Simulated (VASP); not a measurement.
# CuCl (Imm2) in VASP: further runs

Aim: see how the results for CuCl move with the level of theory and the settings. Levels: HSE06, r2SCAN. Tasks: single point.

Everything below comes from runs of VASP 6.6.1. Logs are shortened: lines on timing, memory, paths and dates and some standing lists are left out, and cuts for length are marked.

## (1) The cell of the first run

It takes space group Imm2 (No. 44, orthorhombic). Conventional cell: a = 3.752 Å, b = 3.825 Å, c = 5.358 Å, α = 90.00°, β = 90.00°, γ = 90.00°. Cu (site symmetry mm2) has 4 Cl at 2.31 to 2.33 Å as nearest neighbours. Cl (site symmetry mm2) has 4 Cu at 2.31 to 2.33 Å as nearest neighbours.

The cell was built by a generator and needn't be a form met in nature.

## (2) Single point, HSE06 (shear_xy strain +1.9%)

POSCAR reads:

```
CuCl
1.0
    0.0257160593      2.6787561796      2.6787561796
    2.6787561796      0.0257160593      2.6787561796
    2.7044722389      2.7044722389      0.0000000000
Cu Cl
1 1
Direct
    0.0033770555      0.0033770555     -0.0033770555
    0.2466229445      0.2466229445      0.2533770555
```

INCAR.step1 reads:

```
  PREC = Accurate
  ENCUT = 520
  EDIFF = 1E-5
  ISMEAR = 0
  SIGMA = 0.01
  LREAL = F
  LASPH = T
  NELM = 100
  ALGO = Normal
  ISIF = 2
  LWAVE = T
  LCHARG = F
  NBANDS = 16
  GGA = PE
```

INCAR.step2 reads:

```
  PREC = Accurate
  ENCUT = 520
  EDIFF = 1E-6
  ISMEAR = 0
  SIGMA = 0.01
  LREAL = F
  LASPH = T
  NELM = 100
  ALGO = Normal
  ISIF = 2
  LWAVE = F
  LCHARG = F
  GGA = PE
  LHFCALC = T
  HFSCREEN = 0.2079
  PRECFOCK = Normal
  NBANDS = 16
  ISTART = 1
```

KPOINTS reads:

```
Automatic mesh
0
Gamma
  6 6 6
```

Potentials or basis: VASP PAW PBE potentials, release 64 (Cu, Cl).

Run with:

```console
$ cat potpaw_PBE.64/Cu/POTCAR potpaw_PBE.64/Cl/POTCAR > POTCAR
$ cp INCAR.step1 INCAR
$ mpirun -np 1 vasp_std > vasp.out
$ cp INCAR.step2 INCAR
$ mpirun -np 1 vasp_std > vasp.out
```

OUTCAR:

```text
PREC = Accurate
   ENCUT = 520
   EDIFF = 1E-6
   ISMEAR = 0
   LREAL = F
   LASPH = T
   NELM = 100
   ISIF = 2
   GGA = PE
   LHFCALC = T
   HFSCREEN = 0.2079
   PRECFOCK = Normal
   ISTART = 1

 ion  position               nearest neighbor table
   1  0.003  0.003  0.997-   2 2.31   2 2.31   2 2.33   2 2.33
   2  0.247  0.247  0.253-   1 2.31   1 2.31   1 2.33   1 2.33

  LATTYP: Found a body centered orthorhombic cell.
 ALAT       =     3.7519653196
 B/A-ratio  =     1.0193861066
 C/A-ratio  =     1.4279216098

  Lattice vectors:

 A1 = (   2.6787561796,   0.0257160593,  -2.6787561796)
 A2 = (  -2.6787561796,  -0.0257160593,  -2.6787561796)
 A3 = (   0.0257160593,   2.6787561796,   2.6787561796)

Analysis of symmetry for initial positions (statically):
=====================================================================
 Subroutine PRICEL returns:
 Original cell was already a primitive cell.

 Routine SETGRP: Setting up the symmetry group for a
 body centered orthorhombic supercell.

 Subroutine GETGRP returns: Found  4 space group operations
 (whereof  4 operations were pure point group operations)
 out of a pool of  8 trial point group operations.

The static configuration has the point symmetry C_2v.

Analysis of symmetry for dynamics (positions and initial velocities):
=====================================================================
 Subroutine PRICEL returns:
 Original cell was already a primitive cell.

 Routine SETGRP: Setting up the symmetry group for a
 body centered orthorhombic supercell.

 Subroutine GETGRP returns: Found  4 space group operations
 (whereof  4 operations were pure point group operations)
 out of a pool of  8 trial point group operations.

The dynamic configuration has the point symmetry C_2v.

 Subroutine INISYM returns: Found  4 space group operations
 (whereof  4 operations are pure point group operations),
 and found     1 'primitive' translations

----------------------------------------------------------------------------------------

                                     Primitive cell

  volume of cell :      38.4405

  direct lattice vectors                    reciprocal lattice vectors
     0.025716059  2.678756180  2.678756180    -0.188463038  0.188463038  0.186653792
     2.678756180  0.025716059  2.678756180     0.188463038 -0.188463038  0.186653792
     2.704472239  2.704472239  0.000000000     0.184878954  0.184878954 -0.186653792

  length of vectors
     3.788420602  3.788420602  3.824701319     0.325386342  0.325386342  0.321247714

  position of ions in fractional coordinates (direct lattice)
     0.003377056  0.003377056  0.996622944
     0.246622944  0.246622944  0.253377056

  ion indices of the primitive-cell ions
   primitive index   ion index
                 1           1
                 2           2

----------------------------------------------------------------------------------------

 KPOINTS: Automatic mesh

Automatic generation of k-mesh.
 Grid dimensions read from file:
 generate k-points for:    6    6    6

 Generating k-lattice:

  Cartesian coordinates                     Fractional coordinates (reciprocal lattice)
    -0.031410506  0.031410506  0.031108965     0.166666667 -0.000000000  0.000000000
     0.031410506 -0.031410506  0.031108965    -0.000000000  0.166666667  0.000000000
     0.030813159  0.030813159 -0.031108965     0.000000000  0.000000000  0.166666667

  Length of vectors
     0.054231057  0.054231057  0.053541286

  Shift w.r.t. Gamma in fractional coordinates (k-lattice)
     0.000000000  0.000000000  0.000000000

 Subroutine IBZKPT returns following result:
 ===========================================

 Found     46 irreducible k-points:

 Following reciprocal coordinates:
            Coordinates               Weight
  0.000000  0.000000  0.000000      1.000000
  0.166667 -0.000000  0.000000      4.000000
  0.333333 -0.000000  0.000000      4.000000
  0.500000 -0.000000  0.000000      2.000000
  0.166667  0.166667  0.000000      2.000000
  0.333333  0.166667  0.000000      4.000000
[... 16 lines left out ...]
 -0.166667  0.333333  0.166667      4.000000
  0.500000  0.500000  0.166667      4.000000
 [... further k-points ...]
   k-points           NKPTS =     46   k-points in BZ     NKDIM =    216   number of bands    NBANDS=     16
   number of dos      NEDOS =    301   number of ions     NIONS =      2
   total plane-waves  NPLWV =  21952
   dimension x,y,z NGX =    28 NGY =   28 NGZ =   28
   dimension x,y,z NGXF=    56 NGYF=   56 NGZF=   56
   ions per type =               1   1
   NGX,Y,Z   is equivalent  to a cutoff of  12.29, 12.29, 12.17 a.u.
   NGXF,Y,Z  is equivalent  to a cutoff of  24.57, 24.57, 24.34 a.u.
 SYSTEM =  unknown system
   PREC   = accura    normal or accurate (medium, high low for compatibility)
   ISTART =      1    job   : 0-new  1-cont  2-samecut
   ICHARG =      0    charge: 1-file 2-atom 10-const
   ISPIN  =      1    spin polarized calculation?
   LNONCOLLINEAR =      F non collinear calculations
   LSORBIT =      F    spin-orbit coupling
   LASPH  =      T    aspherical Exc in radial PAW
   ENCUT  =  520.0 eV  38.22 Ry    6.18 a.u.   7.04  7.04  7.11*2*pi/ulx,y,z
   NELM   =    100;   NELMIN=  2; NELMDL=  0     # of ELM steps
   EDIFF  = 0.1E-05   stopping-criterion for ELM
   LREAL  =      F    real-space projection
   EDIFFG = 0.1E-04   stopping-criterion for IOM
   NSW    =      0    number of steps for IOM
   IBRION =     -1    ionic relax: 0-MD 1-quasi-New 2-CG
   NFREE  =      0    steps in history (QN), initial steepest desc. (CG)
   ISIF   =      2    stress and relaxation
   ISYM   =      3    0-nonsym 1-usesym 2-fastsym
   POTIM  = 0.5000    time-step for ionic-motion
   TEBEG  =    0.0;   TEEND  =   0.0 temperature during run
   PSTRESS=    0.0 pullay stress
   NELECT =      18.0000    total number of electrons
   NUPDOWN=      -1.0000    fix difference up-down
   EMIN   =  10.00;   EMAX   =-10.00  energy-range for DOS
   EFERMI =   0.00;   METHOD = LEGACY
   ISMEAR =     0;   SIGMA  =   0.01  broadening in eV -4-tet -1-fermi 0-gaus
   EFERMI_NEDOS =   21; number of points for ismear=-14 and -15
   IALGO  =     38    algorithm
   IMIX   =      1    mixing-type and parameters
     AMIX     =   0.40;   BMIX     =  1.00
     AMIX_MAG =   1.60;   BMIX_MAG =  1.00
  volume/ion in A,a.u.               =      19.22       129.70
  Fermi-wavevector in a.u.,A,eV,Ry     =   1.271264  2.402341 21.988548  1.616113
  Thomas-Fermi vector in A             =   2.404207
   LORBIT       =      0    0 simple, 1 ext, 2 COOP (PROOUT), +10 PAW based schemes
   GGA     = PE    functional components
   LHFCALC =     T    Hartree Fock is set to
   PRECFOCK=normal    Normal, Fast or Accurate (Low or Medium for compatibility)
   ENCUT4O =  -1.0   cutoff for four orbital integrals eV
   NKREDX  =     1    reduce k-point grid by
   NKREDY  =     1    reduce k-point grid by
   NKREDZ  =     1    reduce k-point grid by
   AEXX    =    0.2500 exact exchange contribution
   HFSCREEN=    0.2079 screening length (either q_TF or 0.3 A-1)
   HFSCREENC=   0.2079 screening length for correlation (either q_TF or 0.3 A-1)
   ENCUTFOCK=  -1.0 apply spherical cutoff to Coloumb kernel
   IVDW    =     0    specifies the selected vdW correction
   LEPSILON=     F    determine dielectric tensor
   LRPA    =     F    only Hartree local field effects (RPA)
 non-spin polarized calculation
 Gauss-broadening in eV      SIGMA  =   0.01
  energy-cutoff  :      520.00
  volume of cell :       38.44
 maximum number of plane-waves:      1048
  NGX = 24; NGY = 24; NGZ = 24

 number of electron      18.0000001 magnetization

 Free energy of the ion-electron system (eV)
  ---------------------------------------------------
  ext. energy  EPLUGINS =         0.00000000
  ---------------------------------------------------
  free energy    TOTEN  =        -7.53359080 eV

  energy without entropy =       -7.53359080  energy(sigma->0) =       -7.53359080

 E-fermi :   3.0116     XC(G=0):  -7.8752

 val. band max:        2.9670500451   @ k =   0.0000   0.0000   0.0000
 cond. band min:       5.3175305339   @ k =   0.0000   0.0000   0.0000
 fundamental gap:      2.3504804888
 Fermi energy:         3.0116272848

 k-point     1 :       0.0000    0.0000    0.0000
  band No.  band energies     occupation
      1     -15.1939      2.00000
      2      -2.2487      2.00000
      3      -2.1856      2.00000
      4      -2.1182      2.00000
      5       1.0036      2.00000
      6       1.0041      2.00000
[... 8 lines left out ...]
     15      16.7648      0.00000
     16      17.9541      0.00000

 k-point     2 :       0.1667   -0.0000    0.0000
  band No.  band energies     occupation
      1     -15.0698      2.00000
      2      -2.5742      2.00000
      3      -2.2204      2.00000
      4      -2.1461      2.00000
      5       0.9898      2.00000
      6       0.9945      2.00000
[... 8 lines left out ...]
     15      15.9444      0.00000
     16      17.8361      0.00000

 k-point     3 :       0.3333   -0.0000    0.0000
  band No.  band energies     occupation
      1     -14.8060      2.00000
      2      -3.3586      2.00000
      3      -2.1711      2.00000
      4      -2.1261      2.00000
      5       1.0155      2.00000
      6       1.0337      2.00000
[... 8 lines left out ...]
     15      16.5806      0.00000
     16      16.8611      0.00000

 k-point     4 :       0.5000   -0.0000    0.0000
  band No.  band energies     occupation
      1     -14.6654      2.00000
      2      -3.7270      2.00000
      3      -2.1506      2.00000
      4      -2.1207      2.00000
      5       1.0707      2.00000
      6       1.0940      2.00000
[... 8 lines left out ...]
     15      18.1022      0.00000
     16      18.3505      0.00000

 k-point     5 :       0.1667    0.1667    0.0000
  band No.  band energies     occupation
      1     -15.0320      2.00000
      2      -2.6671      2.00000
      3      -2.2443      2.00000
      4      -2.1076      2.00000
      5       0.9111      2.00000
      6       1.0509      2.00000
[... 8 lines left out ...]
     15      17.0153      0.00000
     16      20.0393      0.00000

 k-point     6 :       0.3333    0.1667    0.0000
  band No.  band energies     occupation
      1     -14.8162      2.00000
      2      -3.1761      2.00000
      3      -2.2143      2.00000
      4      -2.1745      2.00000
      5       0.8916      2.00000
      6       1.0883      2.00000
[... 8 lines left out ...]
     15      17.2980      0.00000
     16      19.1324      0.00000
[... 267 lines left out ...]
 k-point    21 :       0.5000    0.3333    0.1667
  band No.  band energies     occupation
      1     -14.6419      2.00000
      2      -3.3425      2.00000
      3      -2.4858      2.00000
      4      -2.1103      2.00000
      5       0.9011      2.00000
      6       1.0592      2.00000
[... 8 lines left out ...]
     15      18.8069      0.00000
     16      19.1438      0.00000

 k-point    22 :      -0.3333    0.3333    0.1667
  band No.  band energies     occupation
      1     -14.5447      2.00000
      2      -3.2429      2.00000
      3      -2.7880      2.00000
      4      -2.1542      2.00000
      5       0.8524      2.00000
      6       1.0197      2.00000
[... 8 lines left out ...]
     15      18.1077      0.00000
     16      19.0759      0.00000

 k-point    23 :      -0.1667    0.3333    0.1667
  band No.  band energies     occupation
      1     -14.6334      2.00000
      2      -3.3408      2.00000
      3      -2.4928      2.00000
      4      -2.1503      2.00000
      5       0.9037      2.00000
      6       1.0862      2.00000
[... 8 lines left out ...]
     15      19.0531      0.00000
     16      19.2180      0.00000

 k-point    24 :       0.5000    0.5000    0.1667
  band No.  band energies     occupation
      1     -14.5565      2.00000
      2      -3.5379      2.00000
      3      -2.4297      2.00000
      4      -2.0373      2.00000
      5       0.8539      2.00000
      6       1.1356      2.00000
[... 8 lines left out ...]
     15      18.4661      0.00000
     16      19.5405      0.00000

 [... further k-points ...]

------------------------ aborting loop because EDIFF is reached ----------------------------------------

  FORCE on cell =-STRESS in cart. coord.  units (eV):
  Direction    XX          YY          ZZ          XY          YZ          ZX
  --------------------------------------------------------------------------------------
  -------------------------------------------------------------------------------------
  Total        0.5418836      0.5418836      0.5429655     -0.0513170      0.0000000      0.0000000
  in kB       22.5853611     22.5853611     22.6304547     -2.1388611      0.0000000      0.0000000
  external PRESSURE =      22.6003923 kB  Pullay stress =       0.0000000 kB

 VOLUME and BASIS-vectors are now :
 -----------------------------------------------------------------------------
  energy-cutoff  :      520.00
  volume of cell :       38.44
      direct lattice vectors                 reciprocal lattice vectors
     0.025716059  2.678756180  2.678756180    -0.188463038  0.188463038  0.186653792
     2.678756180  0.025716059  2.678756180     0.188463038 -0.188463038  0.186653792
     2.704472239  2.704472239  0.000000000     0.184878954  0.184878954 -0.186653792

 POSITION                                       TOTAL-FORCE (eV/Angst)
 -----------------------------------------------------------------------------------
      2.70447      2.70447      0.01809         0.000000      0.000000     -0.006765
      1.35224      1.35224      1.32129        -0.000000     -0.000000      0.006765
 -----------------------------------------------------------------------------------
    total drift:                               -0.000018      0.000010      0.000007

  FREE ENERGIE OF THE ION-ELECTRON SYSTEM (eV)
  ---------------------------------------------------
  free  energy   TOTEN  =        -7.5335908037 eV

  energy  without entropy=       -7.5335908037  energy(sigma->0) =       -7.53359080
```

Run time: 42 min. Hardware: 1 thread of Intel Xeon 6975P-C (Granite Rapids), shared host; peak memory 0.29 GiB.

Results:

| Item | Value |
| --- | --- |
| Free energy | -7.5336 eV |
| Pressure | 2.3 GPa |
| Largest force | 0.007 eV/Å |
| Band gap on the k mesh | 2.35 eV, direct |

Forces in eV/Å, atoms in the order of the input:
```
Cu   0.000  0.000 -0.007
Cl   0.000  0.000  0.007
```

Levels at points of the mesh, in eV from the valence-band top:
```tsv
k point	band 6	band 7	band 8	band 9	band 10	band 11	band 12	band 13
(0.00, 0.00, 0.00)	-1.96	-0.05	-0.02	0.00	2.35	8.49	8.64	8.79
(0.50, 0.00, 0.00)	-1.87	-1.81	-0.73	-0.67	4.76	8.81	8.97	8.97
(0.50, 0.50, 0.00)	-1.77	-1.71	-1.49	-1.49	4.95	6.44	10.89	13.37
(0.00, 0.00, 0.50)	-1.88	-1.84	-0.77	-0.72	4.86	8.74	9.10	9.12
(0.50, 0.00, 0.50)	-1.77	-1.71	-1.49	-1.49	4.96	6.41	10.88	13.40
```

Caveat: the PAW data sets were made with another functional, which shifts forces and pressure a little.

## (3) Single point, r2SCAN (shear_xy strain +1.9%)

POSCAR is that of step 2.

INCAR.step1 reads:

```
ALGO = Normal ; EDIFF = 1E-4
ENCUT = 520 ; GGA = PE
ISMEAR = 0 ; LASPH = T
LCHARG = F ; LREAL = F
LWAVE = T ; NBANDS = 16
NELM = 100 ; PREC = Accurate
SIGMA = 0.01
```

INCAR.step2 reads:

```
ALGO = Normal ; EDIFF = 1E-7
ENCUT = 520 ; ISIF = 2
ISMEAR = 0 ; ISTART = 1
LASPH = T ; LCHARG = F
LMIXTAU = T ; LREAL = F
LWAVE = F ; METAGGA = R2SCAN
NBANDS = 16 ; NELM = 100
PREC = Accurate ; SIGMA = 0.01
```

KPOINTS reads:

```
k-points
0
Gamma
  8 8 8
```

Potentials or basis: VASP PAW PBE potentials, release 64 (Cu, Cl).

Run with:

```console
$ cat potpaw_PBE.64/Cu/POTCAR potpaw_PBE.64/Cl/POTCAR > POTCAR
$ cp INCAR.step1 INCAR
$ mpirun -np 1 vasp_std > vasp.out
$ cp INCAR.step2 INCAR
$ mpirun -np 1 vasp_std > vasp.out
```

It took 88 s on 1 thread of Intel Xeon 6975P-C (Granite Rapids), shared host; peak memory 0.19 GiB.

The run converged. Its results:

* Free energy: -17.9669 eV
* Pressure: 0.1 GPa
* Band gap on the k mesh: 0.93 eV, direct

Stress tensor (GPa, compression positive):
```
 0.08 -0.27  0.00
-0.27  0.08  0.00
 0.00  0.00  0.07
```

Levels at points of the mesh, in eV from the valence-band top:
| k point | band 7 | band 8 | band 9 | band 10 | band 11 | band 12 |
| --- | --- | --- | --- | --- | --- | --- |
| (0.00, 0.00, 0.00) | -0.04 | -0.02 | 0.00 | 0.93 | 7.04 | 7.19 |
| (0.50, 0.00, 0.00) | -1.44 | -0.63 | -0.58 | 3.28 | 7.30 | 7.49 |
| (0.50, 0.50, 0.00) | -1.38 | -1.20 | -1.19 | 3.61 | 4.90 | 9.36 |
| (0.00, 0.00, 0.50) | -1.48 | -0.67 | -0.61 | 3.39 | 7.22 | 7.63 |
| (0.50, 0.00, 0.50) | -1.38 | -1.20 | -1.19 | 3.64 | 4.88 | 9.35 |

Caveat: the PAW data sets were made with another functional, which shifts forces and pressure a little.
